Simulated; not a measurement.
A relaxed cell of SiO2 is given with its symmetry left out. The cell was found from a structure generator's guess, not taken from experiment.

Theory: DFT PBE+D3(BJ), scalar-relativistic, plane waves, PAW. Cutoff 420 eV, Γ-centred mesh, Gaussian smearing, no spin polarisation.

```xyz
3
Lattice="2.8260 0.0000 0.0000 0.0000 2.8260 0.0000 0.0000 0.0000 4.2154" Properties=species:S:1:pos:R:3 pbc="T T T"
Si    0.0000    0.0000    0.0000
O     0.0000    1.4130    0.8581
O     1.4130    0.0000    3.3573
```

Formation energies are uncorrected and refer to the elements' standard structures at the same level (O₂ as a molecule).

Task: Find its symmetry and describe it.

Result: P-4m2 (No. 115). Conventional cell: a = 2.826 Å, c = 4.215 Å. Si has 4 O at 1.65 Å; around O lie 2 Si at 1.65 Å.

Task: How far does it lie from the elements in energy?

Result: −2.577 eV/atom. It lies below the elements, which doesn't yet make it stable against other compounds or structures.

Task: Is it a metal?

Result: No, the gap on the 8×8×6 mesh is 5.09 eV.

The last run used an 8×8×6 mesh (in the run's order of axes) for its 3-atom cell and Gaussian smearing of 0.02 eV. Kohn–Sham gaps at this level usually fall short of measured ones. This cell was reached by moving the atoms of another relaxed cell at random and relaxing again, last within the group found; it had no such test of its own.

Wall-clock times with 3 atoms in the input, where recorded: PBE+D3(BJ) single point, 1.3 s; PBE+D3(BJ) cell relaxation (2 runs), 8.1 to 11 s each. They ran on one thread of AMD EPYC 7R43 (Zen 3). Launch command: `dft run input.yaml --threads 1 --pin off --max-ram 2560MiB --backend cpu --events-out ev --progress --plain --runs-dir out`. This isn't a like-for-like benchmark. The hosts were shared, and the program was a development build.
